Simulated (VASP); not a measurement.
Results of a VASP single-point calculation on CdO (zincblende)

POSCAR

```
Cd O
 1.0000000000000000
    -0.0000000000000000    2.5357177757246845    2.5357177757246845
     2.5357177757246845    0.0000000000000000    2.5357177757246845
     2.5357177757246845    2.5357177757246845    0.0000000000000000
 Cd  O
   1   1
Cartesian
  0.0000000000000000  0.0000000000000000 -0.0000000000000000
  1.2678588878623422  1.2678588878623422  1.2678588878623422
```

```json
{"gap between bands v and c": "0.05 eV", "least direct gap": "0.05 eV"}
```

Band v is the last that the valence electrons fill when counted band by band, and c is the next. Levels in eV from the top of v:

| point | v−1 | v | c | c+1 |
| --- | --- | --- | --- | --- |
| Γ | 0.00 | 0.00 | 0.05 | 0.05 |
| X | -1.76 | -1.76 | 4.86 | 4.86 |
| W | -1.78 | -1.67 | 6.52 | 6.59 |
| K | -1.39 | -1.36 | 6.05 | 6.07 |
| L | -0.64 | -0.64 | 4.30 | 4.30 |

Problem. Which of these levels of theory gave these results?
A. PBE
B. r²SCAN
C. PBE with spin–orbit coupling
D. PBE0
E. PBEsol
F. LDA
G. HSE06

Solution. C.

The INCAR was:

```
NSW = 0
ENCUT = 520
GGA = PE
LCHARG = .FALSE.
LREAL = .FALSE.
ISIF = 2
LWAVE = .FALSE.
IBRION = -1
LSORBIT = .TRUE.
LASPH = .TRUE.
GGA_COMPAT = .FALSE.
ISMEAR = -1
EDIFF = 1E-7
MAGMOM = 0.0 0.0 0.0 0.0 0.0 0.0
SIGMA = 0.02
PREC = Accurate
NELM = 120
NBANDS = 29
```

The VASP run behind this (2 atoms in its input) took 86 s of wall time on one MPI rank of Intel Xeon Platinum 8488C. Command: `mpirun -np 1 vasp_ncl`. The host was shared with other jobs, which can slow a run.
